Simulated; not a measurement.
An ordered 4-atom cell of InGaP2 on the zincblende lattice (P-4m2) (r2SCAN geometry), in the program:

```
Ga P In
1.0
     4.00433    0.00000    0.00000
     0.00000    4.00433    0.00000
     0.00000    0.00000    5.71260
Ga P In
1 2 1
Direct
  0.00000 0.00000 0.00000
  0.00000 0.50000 0.22865
  0.50000 0.00000 0.77135
  0.50000 0.50000 0.50000
```

G0W0@PBE with 502 empty bands, a screening cutoff of 180 eV and a 4×4×4 mesh (PAW, contour deformation) gives 1.546 eV over the mesh points, from a PBE gap of 0.917 eV; it sums over 520 bands with 513 plane waves in the screening and a wave cutoff of 420 eV. No extrapolation in bands, cutoff or mesh was made for G0W0. No spin polarisation. The prototype was imposed, so other structures may be more stable.

Question: Another run gave a Kohn-Sham gap of 0.917 eV and a G0W0 gap of 1.493 eV, summing over 992 bands with 871 plane waves in the screening and a wave cutoff of 420 eV. What was changed?

Answer: Empty bands 974, screening cutoff 260 eV. The counts of bands and plane waves show it.

Question: Estimate the gap with starting point PBE0.

Answer: 2.151 eV (+0.605 eV), from a Kohn-Sham gap of 2.420 eV.

Spin-orbit coupling is left out, which matters wherever the heavy atoms make up the band edges.

The program warns that the k mesh is coarse for exact exchange in some of these runs, so their gaps aren't converged.

With a shallow d shell on the cation, G0W0 converges slowly in bands and cutoff, so these values are in doubt.

Timing: 3 timed runs behind this (inputs of 4 atoms) took 19 to 51 s of wall time each, on one NVIDIA H100 GPU, with 2 threads of AMD EPYC 7R13 (Zen 3). The hosts were shared with other jobs. The program was a development build.
